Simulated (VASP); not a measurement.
VASP inputs for KH (strained CsCl)

INCAR

```
LCHARG = .FALSE.
LREAL = .FALSE.
LASPH = .TRUE.
NBANDS = 12
ALGO = Normal
NELM = 120
IBRION = -1
PREC = Accurate
ISMEAR = 0
EDIFF = 1E-7
METAGGA = R2SCAN
ENCUT = 520
SIGMA = 0.01
NSW = 0
ISIF = 2
LWAVE = .FALSE.
```

KPOINTS

```
KPOINTS created by Atomic Simulation Environment
0
Gamma
8 8 8
0 0 0
```

KPOINTS_OPT

```
special points
4
Reciprocal
0.0000000000 0.0000000000 0.0000000000 1
0.0000000000 0.5000000000 0.0000000000 1
0.5000000000 0.5000000000 0.0000000000 1
0.5000000000 0.5000000000 0.5000000000 1
```

POSCAR

```
K  H
 1.0000000000000000
     3.3644112236999999    0.0000000000000000    0.0000000000000000
     0.0000000000000000    3.3644112236999999    0.0000000000000000
     0.0000000000000000    0.0000000000000000    3.2961136758000000
 K   H
   1   1
Cartesian
  0.0000000000000000  0.0000000000000000  0.0000000000000000
  1.6822056118499999  1.6822056118499999  1.6480568378999998
```

VASP ran with the recommended PBE PAW datasets (10 valence electrons in the cell).

Problem. Estimate the main results of this run.

Solution. gap between bands v and c 2.80 eV; least direct gap 4.08 eV; pressure 0.4 GPa.

Band v is the last that the valence electrons fill when counted band by band, and c is the next. Levels in eV from the top of v:

```tsv
point	v−1	v	c	c+1
Γ	-14.13	-3.48	5.27	5.32
X	-14.06	-1.56	2.80	6.18
M	-14.00	-1.64	5.86	6.56
R	-14.62	0.00	4.08	4.08
```

The r2SCAN single point behind this (2 atoms in its input) took 57 s (wall time) on one MPI rank of Intel Xeon 6975P-C. Command: `mpirun -np 1 vasp_std`. The host was shared with other jobs, which can slow a run.
